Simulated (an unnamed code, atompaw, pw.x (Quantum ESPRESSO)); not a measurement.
# From atom to crystal: PAW (atompaw) potential for Ti (Z = 22)

* Element: titanium (Ti)
* Generator: atompaw 4.2.0.5
* Type: PAW
* Functional: PBEsol
* Relativity: scalar-relativistic
* Frozen core: [Ar]
* Valence charge: 4
* Reference configuration: 3d2 4s2 4p0
* Partial waves: 4s (bound): rc 3.00 bohr; 4s channel at 2.05 Ry: rc 3.00 bohr; 4p (bound, empty): rc 3.00 bohr; 4p channel at 3.15 Ry: rc 3.00 bohr; 3d (bound): rc 1.65 bohr; 3d channel at 1.3 Ry: rc 1.65 bohr
* Local potential: bessel scheme, radius 2.10 bohr
* Core correction: smooth core density matched at 2.00 bohr
* Augmentation charge: besselshape compensation charge, radius 2.85 bohr; PAW radius 3.00 bohr; waves and projectors: custom polynom2 7 10 vanderbiltortho

Atomic tests: cutoffs needed: 25 Ry and 140 Ry (the cutoffs (Ry, on a coarse ladder) from which the occupation-weighted sum of valence levels, in a spherical-Bessel basis at the reference potential, stays within 10 and 1 mRy of its value at 400 Ry); ghost test: no extra level below or beside the all-electron valence levels (s, p, d, f tested) (spherical-Bessel basis up to 400 Ry, 20 bohr box); lowest eigenvalue of the overlap operator: 0.81 (s channel).

Crystal test: bcc Ti in pw.x 7.5, no spin, 14³ k-points, Fermi–Dirac smearing 0.01 Ry, cutoffs 170/900 Ry. The reference is all-electron LAPW (unnamed code) with the same functional, mesh and smearing; V0 and B0 come from Birch–Murnaghan fits to the pressures at five volumes. Errors are pseudo minus all-electron; Δ is the rms difference of the E(V) curves that follow from these fits, minima aligned, over ±6 % about the mean V0. Mesh and smearing are coarse, so the numbers serve the comparison and aren't converged zero-temperature values; the lattice is a test structure that the element need not adopt.

```json
{"V (Å³/atom)": "15.812", "P all-electron (GPa)": "6.28", "P pseudo (GPa)": "7.77"}
{"V (Å³/atom)": "16.228", "P all-electron (GPa)": "3.02", "P pseudo (GPa)": "4.24"}
{"V (Å³/atom)": "16.644", "P all-electron (GPa)": "0.09", "P pseudo (GPa)": "1.06"}
{"V (Å³/atom)": "17.060", "P all-electron (GPa)": "-2.55", "P pseudo (GPa)": "-1.77"}
{"V (Å³/atom)": "17.476", "P all-electron (GPa)": "-4.91", "P pseudo (GPa)": "-4.31"}
```

All-electron: a0 = 3.218 Å (V0 = 16.66 Å³/atom), B0 = 110.7 GPa.

Pseudopotential: mean pressure error (GPa): +1.01; a0 (Å): 3.227; a0 error (%): +0.28; B0 error (%): +4.8; Δ (meV/atom): 3.5. The largest radius (3.00 bohr) exceeds half the bond length (2.63 bohr), so the spheres overlap, which is one possible source of error among others.

Question: At the middle volume, how do free energy and pressure move when the wave cutoff is lowered (ecutrho held at 900 Ry)?

Answer:

```csv
cutoff (Ry),shift of F (meV/atom),shift of P (GPa)
76,+12.0,+0.11
102,+9.6,+0.11
136,+2.7,-0.15
```

The run at the middle volume (104 k-points, 7 iterations) took about 36 s on one core of a shared host (Intel(R) Xeon(R) 6975P-C, 192 threads, 744 GiB, load 56).
